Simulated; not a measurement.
Level of theory: DFT PBE, scalar-relativistic, plane waves, PAW. Settings: cutoff 420 eV, Γ-centred meshes spaced at most about 0.3 Å⁻¹, and about 0.25 Å⁻¹ or finer for metals (2π included), Gaussian smearing. No spin polarisation.

These are static total energies at zero pressure.

Two relaxed structures of Sn3PN:

A.

```yaml
crystal:
  lattice:
    - [3.20379, 0.00000, 0.00000]
    - [0.00000, 3.80691, 4.47677]
    - [0.00000, -3.80691, 4.47677]
  atoms:
    - { symbol: Sn, position: [0.00000, 0.65477, 0.23308] }
    - { symbol: Sn, position: [0.00000, 0.23308, 0.65477] }
    - { symbol: Sn, position: [0.50000, 0.12332, 0.12332] }
    - { symbol: P, position: [0.00000, 0.73331, 0.73331] }
    - { symbol: N, position: [0.50000, 0.36352, 0.36352] }
```

B.

```yaml
crystal:
  lattice:
    - [4.64574, 0.00000, 0.00000]
    - [0.00000, 4.64574, 0.00000]
    - [0.00000, 0.00000, 6.02545]
  atoms:
    - { symbol: Sn, position: [0.00000, 0.00000, 0.46209] }
    - { symbol: Sn, position: [0.50000, 0.00000, 0.80012] }
    - { symbol: Sn, position: [0.00000, 0.50000, 0.80012] }
    - { symbol: P, position: [0.00000, 0.00000, 0.03783] }
    - { symbol: N, position: [0.50000, 0.50000, 0.84383] }
```

Question: Which is lower in energy, and by how much?

Answer: A is lower, by 156 meV/atom. A has space group Amm2 (No. 38), 21.8 Å³/atom and no gap on its mesh; B has space group P4mm (No. 99), 26.0 Å³/atom and no gap. The denser one is the lower, and pressure would at first widen the difference. Even the lower one lies +0.42 eV/atom against the reference forms of the elements (uncorrected), so neither is stable at this level. In A, Sn on a site of symmetry m has 2 N at 2.38 Å and 2 P at 2.90–3.05 Å; around P lie 4 Sn at 2.90–3.05 Å and 2 P at 3.20 Å; N is surrounded by 1 Sn at 2.15 Å and 4 Sn at 2.38 Å; 1 more site not described. In B, around Sn on a site of symmetry 4mm lies 1 P at 2.56 Å; P is surrounded by 1 Sn at 2.56 Å and 4 Sn at 2.73 Å; around N lie 4 Sn at 2.34 Å; 1 more site not described. Both come from invented guesses.

The zero gap of Amm2, P4mm may come from the functional, which often closes small gaps. Cells relaxed within their symmetry can be saddle points.
